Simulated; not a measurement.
AlP:

```
Al P
1.0
     3.11911    0.00000    0.00000
     0.00000    3.11911    0.00000
     0.00000    0.00000    3.11911
Al P
1 1
Cartesian
  0.0000 0.0000 0.0000
  1.5596 1.5596 1.5596
```

The cell was built by a generator and needn't be a form met in nature.

```yaml
Program: an electronic-structure code
Task: relaxation of cell and atoms
Functional: B3LYP
Potentials_or_basis: built-in PAW
Cutoff: "420 eV (not typed: the program's choice for these potentials)"
k_mesh: 5 × 5 × 5
Occupations: fermi-dirac, width 0.05 eV
Spin: no spin polarisation
```

At the start: volume 15.17 Å³/atom.

Task: How do energy, volume and symmetry change on relaxing?

Result: It ends after 5 steps and the volume is 15.71 Å³/atom (+3.6 %); space group Pm-3m (No. 221, to 0.05 Å).

Step by step:
```csv
step,energy change (eV),largest force (eV/Å),volume (Å³)
1,0.0000,0.0000,30.35
2,-0.0107,0.0000,31.41
3,-0.0111,0.0000,31.41
4,-0.0111,0.0000,31.43
5,-0.0111,0.0000,31.43
```

Final structure:
```xyz
2
Lattice="3.1558 0.0000 0.0000 0.0000 3.1558 0.0000 0.0000 0.0000 3.1558" Properties=species:S:1:pos:R:3 pbc="T T T"
Al    0.0000    0.0000    0.0000
P     1.5779    1.5779    1.5779
```

Caveat: the k mesh is coarse (spacing up to 0.40 Å⁻¹), so the values aren't converged, least of all with exact exchange; the plane-wave basis is chosen anew once the cell has moved, so the energies of steps on either side of that aren't comparable; the PAW data sets come from PBE, with cores solved anew for the run's functional, which leaves a small shift of forces and pressure.

The B3LYP cell relaxation behind this (2 atoms in its input) took 25 s (wall time) on one NVIDIA H100 GPU, with 2 threads of AMD EPYC 7R13 (Zen 3). The host was shared with other jobs. The program was a development build.
